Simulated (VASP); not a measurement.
# MgSe (strained zincblende): a PBE single-point calculation in VASP

INCAR

```
LCHARG = .FALSE.
LASPH = .TRUE.
GGA = PE
NELM = 120
LWAVE = .FALSE.
PREC = Accurate
LREAL = .FALSE.
ISMEAR = -1
NSW = 0
ENCUT = 520
SIGMA = 0.02
ISIF = 2
NBANDS = 11
EDIFF = 1E-7
IBRION = -1
```

KPOINTS

```
KPOINTS created by Atomic Simulation Environment
0
Gamma
8 8 8
0 0 0
```

KPOINTS_OPT

```
special points
7
Reciprocal
0.0000000000 0.0000000000 0.0000000000 1
-0.5000000000 -0.5000000000 0.0000000000 1
-0.3750000000 -0.3750000000 0.2500000000 1
-0.3750000000 0.0000000000 0.3750000000 1
0.0000000000 0.0000000000 0.5000000000 1
-0.5000000000 -0.2500000000 0.2500000000 1
0.0833330000 0.0833330000 0.1666670000 1
```

POSCAR

```
Mg Se
 1.0000000000000000
     0.0000000000000000    2.8545998267999999    3.1229842263999998
     2.8545998267999999    0.0000000000000000    3.1229842263999998
     2.8545998267999999    2.8545998267999999    0.0000000000000000
 Mg  Se
   1   1
Cartesian
  0.0000000000000000  0.0000000000000000  0.0000000000000000
  1.4272999134000000  1.4272999134000000  1.5614921132000004
```

VASP ran with the recommended PBE PAW datasets (8 valence electrons in the cell).

Command

```
mpirun -np 1 vasp_std
```

From OUTCAR

```
k-points           NKPTS =     59   k-points in BZ     NKDIM =     59   number of bands    NBANDS=     11

   NELECT =       8.0000    total number of electrons

   dimension x,y,z NGX =    32 NGY =   32 NGZ =   30
   dimension x,y,z NGXF=    64 NGYF=   64 NGZF=   60

  energy-cutoff  :      520.00
  volume of cell :       50.90
      direct lattice vectors                 reciprocal lattice vectors
     0.000000000  2.854599827  3.122984226    -0.175155899  0.175155899  0.160103274
     2.854599827  0.000000000  3.122984226     0.175155899 -0.175155899  0.160103274
     2.854599827  2.854599827  0.000000000     0.175155899  0.175155899 -0.160103274

 k-points in reciprocal lattice and weights: KPOINTS created by Atomic Simulation Env
   0.00000000  0.00000000  0.00000000       0.002
   0.12500000  0.00000000  0.00000000       0.016
   0.25000000  0.00000000  0.00000000       0.016
   0.37500000  0.00000000  0.00000000       0.016
   0.50000000  0.00000000  0.00000000       0.008
   0.12500000  0.12500000  0.00000000       0.004
   0.25000000  0.12500000  0.00000000       0.016
   0.37500000  0.12500000  0.00000000       0.016
   ...

 E-fermi :   1.4466

 k-point     1 :       0.0000    0.0000    0.0000
  band No.  band energies     occupation
      1     -10.8308      2.00000
      2       0.6802      2.00000
      3       0.9807      2.00000
      4       0.9807      2.00000
      5       3.6159      0.00000
      6       8.0610      0.00000
      7       8.1179      0.00000
      8       8.1179      0.00000
      9      10.3657      0.00000
     10      12.0360      0.00000
     11      12.2986      0.00000

 k-point     2 :       0.1250    0.0000    0.0000
  band No.  band energies     occupation
      1     -10.7523      2.00000
      2       0.0700      2.00000
      3       0.7050      2.00000
      4       0.9433      2.00000
      5       4.3673      0.00000
      6       7.8502      0.00000
      7       8.2687      0.00000
      8       8.3224      0.00000
      9      10.0323      0.00000
     10      11.3045      0.00000
     11      12.6838      0.00000

 k-point     3 :       0.2500    0.0000    0.0000
  band No.  band energies     occupation
      1     -10.5501      2.00000
      2      -1.1567      2.00000
      3       0.4909      2.00000
      4       0.8596      2.00000
      5       5.1405      0.00000
      6       7.7989      0.00000
      7       8.4126      0.00000
      8       8.5973      0.00000
      9      10.4988      0.00000
     10      10.8862      0.00000
     11      12.0776      0.00000

 k-point     4 :       0.3750    0.0000    0.0000
  band No.  band energies     occupation
      1     -10.3261      2.00000
      2      -2.0928      2.00000
      3       0.3112      2.00000
      4       0.7842      2.00000
      5       5.1595      0.00000
      6       7.7004      0.00000
      7       8.4210      0.00000
      8       8.9897      0.00000
      9      11.6125      0.00000
     10      11.8331      0.00000
     11      12.5355      0.00000

 k-point     5 :       0.5000    0.0000    0.0000
  band No.  band energies     occupation
      1     -10.2254      2.00000
      2      -2.4416      2.00000
      3       0.2422      2.00000
      4       0.7551      2.00000
      5       5.0812      0.00000
      6       7.6096      0.00000
      7       8.2769      0.00000
      8       9.2106      0.00000
      9      12.5134      0.00000
     10      13.4220      0.00000
     11      13.9632      0.00000

 k-point     6 :       0.1250    0.1250    0.0000
  band No.  band energies     occupation
      1     -10.7392      2.00000
      2      -0.0838      2.00000
      3       0.8123      2.00000
      4       0.8123      2.00000
      5       4.5636      0.00000
      6       7.5554      0.00000
      7       8.5735      0.00000
      8       8.5735      0.00000
      9       8.9047      0.00000
     10      12.2631      0.00000
     11      13.5466      0.00000

 k-point     7 :       0.2500    0.1250    0.0000
  band No.  band energies     occupation
      1     -10.5881      2.00000
      2      -0.9058      2.00000
      3       0.5157      2.00000
      4       0.6700      2.00000
      5       5.4213      0.00000
      6       7.3033      0.00000
      7       8.0524      0.00000
      8       9.0241      0.00000
      9       9.5756      0.00000
     10      12.0073      0.00000
     11      13.4043      0.00000

 k-point     8 :       0.3750    0.1250    0.0000
  band No.  band energies     occupation
      1     -10.3700      2.00000
      2      -1.7797      2.00000
      3       0.1180      2.00000
      4       0.5983      2.00000
      5       5.8047      0.00000
      6       7.0323      0.00000
      7       8.6363      0.00000
      8       9.0246      0.00000
      9      10.9562      0.00000
     10      12.4946      0.00000
     11      12.7492      0.00000

 k-point     9 :       0.5000    0.1250    0.0000
  band No.  band energies     occupation
      1     -10.2127      2.00000
      2      -2.2857      2.00000
      3      -0.1697      2.00000
      4       0.6307      2.00000
      5       5.7855      0.00000
      6       6.9791      0.00000
      7       8.7138      0.00000
      8       9.4947      0.00000
      9      12.2669      0.00000
     10      13.1702      0.00000
     11      13.4619      0.00000

 k-point    10 :      -0.3750    0.1250    0.0000
  band No.  band energies     occupation
      1     -10.2296      2.00000
      2      -2.2073      2.00000
      3      -0.2451      2.00000
      4       0.7487      2.00000
      5       5.7889      0.00000
      6       7.3307      0.00000
      7       8.5983      0.00000
      8       9.0044      0.00000
      9      11.5426      0.00000
     10      12.2144      0.00000
     11      14.2739      0.00000

 k-point    11 :      -0.2500    0.1250    0.0000
  band No.  band energies     occupation
      1     -10.4075      2.00000
      2      -1.5619      2.00000
      3      -0.0885      2.00000
      4       0.8915      2.00000
      5       5.8006      0.00000
      6       7.6399      0.00000
      7       8.1541      0.00000
      8       8.7272      0.00000
      9      10.2044      0.00000
     10      12.0334      0.00000
     11      12.9566      0.00000

 k-point    12 :      -0.1250    0.1250    0.0000
  band No.  band energies     occupation
      1     -10.6218      2.00000
      2      -0.6128      2.00000
      3       0.2606      2.00000
      4       0.9762      2.00000
      5       5.1721      0.00000
      6       7.3943      0.00000
      7       8.5283      0.00000
      8       8.5798      0.00000
      9      10.2367      0.00000
     10      11.0977      0.00000
     11      12.7790      0.00000

 k-point    13 :       0.2500    0.2500    0.0000
  band No.  band energies     occupation
      1     -10.5032      2.00000
      2      -1.2440      2.00000
      3       0.4552      2.00000
      4       0.4552      2.00000
      5       5.4404      0.00000
      6       6.8787      0.00000
      7       8.1763      0.00000
      8       9.7625      0.00000
      9       9.7625      0.00000
     10      12.9409      0.00000
     11      15.4580      0.00000

 k-point    14 :       0.3750    0.2500    0.0000
  band No.  band energies     occupation
      1     -10.3361      2.00000
      2      -1.7629      2.00000
      3       0.0189      2.00000
      4       0.3343      2.00000
      5       5.4870      0.00000
      6       7.0311      0.00000
      7       8.2853      0.00000
      8      10.1767      0.00000
      9      10.9939      0.00000
     10      13.3652      0.00000
     11      14.5393      0.00000

 k-point    15 :       0.5000    0.2500    0.0000
  band No.  band energies     occupation
      1     -10.1790      2.00000
      2      -2.0534      2.00000
      3      -0.6571      2.00000
      4       0.3607      2.00000
      5       5.7464      0.00000
      6       7.5168      0.00000
      7       8.7035      0.00000
      8       9.8922      0.00000
      9      11.7387      0.00000
     10      13.6939      0.00000
     11      14.4392      0.00000

 k-point    16 :      -0.3750    0.2500    0.0000
  band No.  band energies     occupation
      1     -10.1343      2.00000
      2      -2.0095      2.00000
      3      -1.0739      2.00000
      4       0.5222      2.00000
      5       6.2172      0.00000
      6       7.4998      0.00000
      7       9.0350      0.00000
      8       9.4946      0.00000
      9      11.6978      0.00000
     10      11.7803      0.00000
     11      14.1493      0.00000

 ...

  Total        1.0425637      1.0425637      0.4189945      0.0000000     -0.0000000      0.0000000
  in kB       32.8188175     32.8188175     13.1895108      0.0000000     -0.0000000      0.0000000
  external PRESSURE =      26.2757153 kB  Pullay stress =       0.0000000 kB

 POSITION                                       TOTAL-FORCE (eV/Angst)
 -----------------------------------------------------------------------------------
      0.00000      0.00000      0.00000         0.000000      0.000000      0.000000
      1.42730      1.42730      1.56149        -0.000000     -0.000000     -0.000000
 -----------------------------------------------------------------------------------
    total drift:                                0.000000      0.000000      0.000000

  FREE ENERGIE OF THE ION-ELECTRON SYSTEM (eV)
  ---------------------------------------------------
  free  energy   TOTEN  =        -7.4786071416 eV

  energy  without entropy=       -7.4786071416  energy(sigma->0) =       -7.47860714
```

```json
{"gap between bands v and c": "2.63 eV", "least direct gap": "2.64 eV", "pressure": "2.6 GPa"}
```

Band v is the last that the valence electrons fill when counted band by band, and c is the next.

The run took about 19 s on one core of a shared host (Intel Xeon Platinum 8488C) and held 0.21 GiB at most.
